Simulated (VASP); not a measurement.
# InP: gap at finite temperature by one special displaced supercell

InP, F-43m (no. 216), 2 atoms in the cell. PBE, special (one-shot) thermal displacements in a supercell; PAW potentials In_d, P (PBE set).

Variation: as recommended; Supercell: 3 × 3 × 3.

## Input

INCAR.step1:
```
SYSTEM = InP
ALGO = Normal
EDIFF = 1E-8
EDIFFG = -0.001
EFERMI = MIDGAP
ENCUT = 300
GGA = PE
IBRION = 2
ISIF = 3
ISMEAR = 0
LASPH = .True.
LCHARG = .False.
LREAL = .False.
LWAVE = .False.
NELM = 100
NSW = 60
PREC = Accurate
SIGMA = 0.01
```

INCAR.step2:
```
SYSTEM = InP
ALGO = Normal
EDIFF = 1E-7
EFERMI = MIDGAP
ENCUT = 300
GGA = PE
IBRION = 6
ISMEAR = 0
KPAR = 2
LASPH = .True.
LCHARG = .False.
LREAL = .False.
LWAVE = .False.
NELM = 100
NFREE = 2
NSW = 1
PHON_LMC = .True.
PHON_NSTRUCT = 0
PHON_NTLIST = 5
PHON_TLIST = 0.0 150.0 300.0 450.0 600.0
POTIM = 0.015
PREC = Accurate
SIGMA = 0.01
```

INCAR.step3:
```
SYSTEM = InP
ALGO = Normal
EDIFF = 1E-6
EFERMI = MIDGAP
ENCUT = 300
GGA = PE
ISMEAR = 0
LASPH = .True.
LCHARG = .False.
LREAL = Auto
LWAVE = .False.
NBANDS = 267
NCORE = 2
NELM = 100
PREC = Normal
SIGMA = 0.01
```

KPOINTS.step1:
```
k-points
0
Gamma
  9 9 9
```

KPOINTS.step2:
```
Automatic mesh
0
Gamma
  2 2 2
  0 0 0
```

POSCAR.step1:
```
InP
1.0
    0.0000000000      2.9305000000      2.9305000000
    2.9305000000      0.0000000000      2.9305000000
    2.9305000000      2.9305000000      0.0000000000
In P
1 1
Direct
    0.0000000000      0.0000000000      0.0000000000
    0.7500000000      0.7500000000      0.7500000000
```

POSCAR.step2:
```
In P
 1.0000000000000000
     0.0000000000000000    8.9234442922561996    8.9234442922561996
     8.9234442922561996    0.0000000000000000    8.9234442922561996
     8.9234442922561996    8.9234442922561996    0.0000000000000000
 In  P
  27  27
Direct
  0.0000000000000000  0.0000000000000000 -0.0000000000000000
  0.0000000000000000  0.0000000000000000  0.3333333333333333
  0.0000000000000000  0.0000000000000000  0.6666666666666666
  0.0000000000000000  0.3333333333333333 -0.0000000000000000
 -0.0000000000000000  0.3333333333333333  0.3333333333333334
  0.0000000000000001  0.3333333333333335  0.6666666666666665
  0.0000000000000000  0.6666666666666666 -0.0000000000000000
  0.0000000000000000  0.6666666666666667  0.3333333333333333
 -0.0000000000000001  0.6666666666666665  0.6666666666666667
  0.3333333333333333  0.0000000000000000 -0.0000000000000000
  0.3333333333333333 -0.0000000000000000  0.3333333333333334
  0.3333333333333335  0.0000000000000001  0.6666666666666665
  0.3333333333333333  0.3333333333333333 -0.0000000000000000
  0.3333333333333333  0.3333333333333333  0.3333333333333333
  0.3333333333333333  0.3333333333333333  0.6666666666666667
  0.3333333333333333  0.6666666666666666 -0.0000000000000000
  0.3333333333333335  0.6666666666666669  0.3333333333333331
  0.3333333333333336  0.6666666666666669  0.6666666666666664
  0.6666666666666666  0.0000000000000000 -0.0000000000000000
  0.6666666666666667  0.0000000000000000  0.3333333333333333
  0.6666666666666665 -0.0000000000000001  0.6666666666666667
  0.6666666666666666  0.3333333333333333 -0.0000000000000000
  0.6666666666666669  0.3333333333333335  0.3333333333333331
  0.6666666666666669  0.3333333333333336  0.6666666666666664
  0.6666666666666666  0.6666666666666666 -0.0000000000000000
  0.6666666666666666  0.6666666666666666  0.3333333333333334
  0.6666666666666666  0.6666666666666666  0.6666666666666666
  0.2500000000000000  0.2500000000000000  0.2500000000000000
  0.2500000000000000  0.2500000000000000  0.5833333333333333
  0.2500000000000000  0.2500000000000000  0.9166666666666665
  0.2500000000000000  0.5833333333333333  0.2500000000000000
  0.2499999999999998  0.5833333333333330  0.5833333333333335
  0.2499999999999998  0.5833333333333333  0.9166666666666667
  0.2500000000000000  0.9166666666666665  0.2500000000000000
  0.2500000000000001  0.9166666666666667  0.5833333333333331
  0.2499999999999998  0.9166666666666667  0.9166666666666667
  0.5833333333333333  0.2500000000000000  0.2500000000000000
  0.5833333333333330  0.2499999999999998  0.5833333333333335
  0.5833333333333333  0.2499999999999998  0.9166666666666667
  0.5833333333333333  0.5833333333333333  0.2500000000000000
  0.5833333333333333  0.5833333333333333  0.5833333333333333
  0.5833333333333333  0.5833333333333333  0.9166666666666667
  0.5833333333333331  0.9166666666666663  0.2500000000000001
  0.5833333333333333  0.9166666666666667  0.5833333333333333
  0.5833333333333333  0.9166666666666667  0.9166666666666667
  0.9166666666666665  0.2500000000000000  0.2500000000000000
  0.9166666666666667  0.2500000000000001  0.5833333333333331
  0.9166666666666667  0.2499999999999998  0.9166666666666667
  0.9166666666666663  0.5833333333333331  0.2500000000000001
  0.9166666666666667  0.5833333333333333  0.5833333333333333
  0.9166666666666667  0.5833333333333333  0.9166666666666667
  0.9166666666666667  0.9166666666666667  0.2499999999999998
  0.9166666666666667  0.9166666666666667  0.5833333333333333
  0.9166666666666667  0.9166666666666667  0.9166666666666667
```

Commands (each step's output is kept before the next begins; the step before writes the POSCAR.T files):
```
cat potpaw_PBE.64/In_d/POTCAR potpaw_PBE.64/P/POTCAR > POTCAR
cp INCAR.step1 INCAR
cp KPOINTS.step1 KPOINTS
cp POSCAR.step1 POSCAR
mpirun -np 8 vasp_std > vasp.out
cp CONTCAR POSCAR
cp INCAR.step2 INCAR
cp KPOINTS.step2 KPOINTS
cp POSCAR.step2 POSCAR
mpirun -np 8 vasp_std > vasp.out
cp INCAR.step3 INCAR
mpirun -np 8 vasp_std > vasp.out
cp POSCAR.T=0. POSCAR
mpirun -np 8 vasp_std > vasp.out
cp POSCAR.T=150. POSCAR
mpirun -np 8 vasp_std > vasp.out
cp POSCAR.T=300. POSCAR
mpirun -np 8 vasp_std > vasp.out
cp POSCAR.T=450. POSCAR
mpirun -np 8 vasp_std > vasp.out
cp POSCAR.T=600. POSCAR
mpirun -np 8 vasp_std > vasp.out
```

## Result

- Zero-point change of the gap (meV): -20
- Gap with the atoms at rest (eV): 0.462
- Atoms: 54

Gap at the supercell's Gamma point:

| T (K) | averaged edges (eV) | extreme levels (eV) | change (meV) |
|---|---|---|---|
| 0 | 0.442 | 0.418 | -20.0 |
| 150 | 0.431 | 0.402 | -30.7 |
| 300 | 0.411 | 0.372 | -51.2 |
| 450 | 0.389 | 0.342 | -72.9 |
| 600 | 0.367 | 0.311 | -94.6 |

Limits: The shift is that of supercells of 54 atoms and isn't converged in their size; the gap is that between states which the supercell folds onto Gamma, and can miss the true band edges; runs without spin-orbit coupling miss its shifts and splittings of the bands, which are large with heavy elements; in this polar crystal the coupling to long waves, often the larger part of the shift, is missing.

VASP 6.6.1 took 2288 s on 8 cores (Intel Xeon 6975P-C (Granite Rapids)), a shared host.
